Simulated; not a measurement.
Al3GaN4, ordered on the wurtzite lattice (P3m1) with 8 atoms a cell at its r2SCAN geometry, run in a plane-wave code at 2 levels of theory. The calculation is spin-unpolarised, and the structure need not be a phase that has been made.

The HSE06 input:
```yaml
crystal:
  lattice:
    - [3.1250569328, 0.0, 0.0]
    - [-1.5625284664, 2.7063786921, 0.0]
    - [0.0, 0.0, 10.073402182]
  atoms:
    - { symbol: Al, position: [0.3333333333, 0.6666666667, 0.0018689427] }
    - { symbol: Al, position: [0.3333333333, 0.6666666667, 0.495086408] }
    - { symbol: Al, position: [0.6666666667, 0.3333333333, 0.2486614902] }
    - { symbol: Ga, position: [0.6666666667, 0.3333333333, 0.7494173187] }
    - { symbol: "N", position: [0.3333333333, 0.6666666667, 0.1902260298] }
    - { symbol: "N", position: [0.3333333333, 0.6666666667, 0.6833152002] }
    - { symbol: "N", position: [0.6666666667, 0.3333333333, 0.4369173732] }
    - { symbol: "N", position: [0.6666666667, 0.3333333333, 0.9445072372] }
kpoints:
  mp_grid: { grid: [6, 6, 2] }
  band_path:
    path:
      - [0.0, 0.0, 0.0]
      - [0.5, 0.0, 0.0]
      - [0.3333333333, 0.3333333333, 0.0]
      - [0.0, 0.0, 0.5]
      - [0.5, 0.0, 0.5]
      - [0.3333333333, 0.3333333333, 0.5]
    npoints: 1
hamiltonian:
  xc: hse06
scf:
  occupations: { method: fixed }
  n_extra_bands: 6
output:
  forces: true
  stress: true
  eigenvalues: true
```

Main results, then, where recorded, the levels near the gap in eV from the Fermi energy (columns number the bands from 0), one row a point of the path (Γ, M, K, A, L, H):
```
Crystal: 8 atoms, lattice volume = 85.197 Å³
Symmetry: 6 space group operations
Space group: P3m1 (ITA 156)
```
```
Basis set: ecut = 420 eV, 1653 PW (Γ)
Bands: 27, of which v1, the nominal top of the filled ones, is band 21 counted from 1 (20 counted from 0)
k-points: 14 of 72 (time reversal used)
Exchange kernel: α = 0.2500, screened, ω = 0.2079 Å⁻¹, Wigner–Seitz truncation, v(0) = 1043.5262 eV·Å³, q-mesh 6×6×2
hybrid outer 1: dexx = +1.778e-2 eV, tail = 3.95e-5 eV
hybrid outer 2: dexx = +7.039e-7 eV, tail = 2.22e-8 eV, Δε = 2.29e-3 eV, ΔF = 3.99e-3 eV/Å
Free energy (F): -6942.499361 eV
Fermi energy:    7.149181 eV
--- Forces (eV/Å), atoms counted from 1 ---
  atom   1  Al      0.00000      0.00000      0.03778
  atom   2  Al      0.00000      0.00000    -0.00987
  atom   3  Al      0.00000      0.00000    -0.00912
  atom   4  Ga      0.00000      0.00000    -0.05726
  atom   5  N       0.00000      0.00000      0.00956
  atom   6  N       0.00000      0.00000      0.03846
  atom   7  N       0.00000      0.00000      0.00350
  atom   8  N       0.00000      0.00000    -0.01320
--- Stress (GPa, compression-positive) ---
       -0.362566       0.000000       0.000000
        0.000000      -0.362566       0.000000
        0.000000       0.000000      -0.730590
  P = ⅓ Tr σ = -0.4852 GPa (-4.852 kbar)
```
```tsv
band_18	band_19	band_20	band_21	band_22	band_23
-0.194	0.000	0.000	4.703	6.886	7.392
-1.826	-1.647	-0.987	6.078	6.335	6.732
-2.887	-1.294	-1.157	6.134	8.433	8.490
-0.684	-0.010	-0.010	5.458	6.073	7.385
-1.510	-1.350	-1.201	5.784	6.203	6.871
-1.999	-1.924	-1.871	6.888	7.133	8.933
```

HSE06 gives a direct gap of 4.70 eV at Γ.

PBE0. Against the first input these blocks differ (the band path and keys that only write files left aside):
```yaml
hamiltonian:
  xc: pbe0
```

```
Basis set: ecut = 420 eV, 1653 PW (Γ)
Bands: 27, of which v1, the nominal top of the filled ones, is band 21 counted from 1 (20 counted from 0)
k-points: 14 of 72 (time reversal used)
hybrid outer 1: dexx = +2.356e-2 eV, tail = 4.70e-5 eV
hybrid outer 2: dexx = +7.734e-7 eV, tail = 2.68e-8 eV, Δε = 2.34e-3 eV, ΔF = 3.68e-3 eV/Å
Free energy (F): -6943.307218 eV
Fermi energy:    6.769280 eV
--- Forces (eV/Å), atoms counted from 1 ---
  atom   1  Al      0.00000      0.00000      0.03765
  atom   2  Al      0.00000      0.00000    -0.00856
  atom   3  Al      0.00000      0.00000    -0.00771
  atom   4  Ga      0.00000      0.00000    -0.05739
  atom   5  N       0.00000      0.00000      0.00816
  atom   6  N       0.00000      0.00000      0.04150
  atom   7  N       0.00000      0.00000      0.00275
  atom   8  N       0.00000      0.00000    -0.01657
--- Stress (GPa, compression-positive) ---
       -0.456865       0.000000       0.000000
        0.000000      -0.456865       0.000000
        0.000000       0.000000      -0.812175
  P = ⅓ Tr σ = -0.5753 GPa (-5.753 kbar)
```
```tsv
band_18	band_19	band_20	band_21	band_22	band_23
-0.194	0.000	0.000	5.421	7.630	8.142
-1.839	-1.658	-0.996	6.818	7.077	7.478
-2.911	-1.305	-1.165	6.870	9.186	9.249
-0.691	-0.010	-0.010	6.190	6.806	8.131
-1.521	-1.361	-1.211	6.521	6.944	7.617
-2.017	-1.939	-1.888	7.633	7.879	9.692
```

With PBE0 the gap is 5.42 eV and direct, at Γ. The mean pressure at these positions is -0.6 GPa, compression counted positive. The stress of a hybrid is loosely converged here.

Totals of different functionals can't be compared.

Spin-orbit coupling is left out.

The meshes of the hybrids are coarse, so their gaps aren't converged to the digits shown.

Wall time of the runs with 8 atoms in the input: PBE band structure, 6.9 s; r2SCAN relaxation, 19 s; PBE relaxation, 38 s; PBE0 single point, 46 s; HSE06 single point, 47 s. They ran on 4 threads of Arm Neoverse V1. Launch command: `dft run input.yaml --threads 4 --pin off --max-ram 6451MiB --backend cpu --events-out ev --progress --plain --runs-dir out`. Each time covers all that its run computed. The hosts were shared, and the program was a development build.
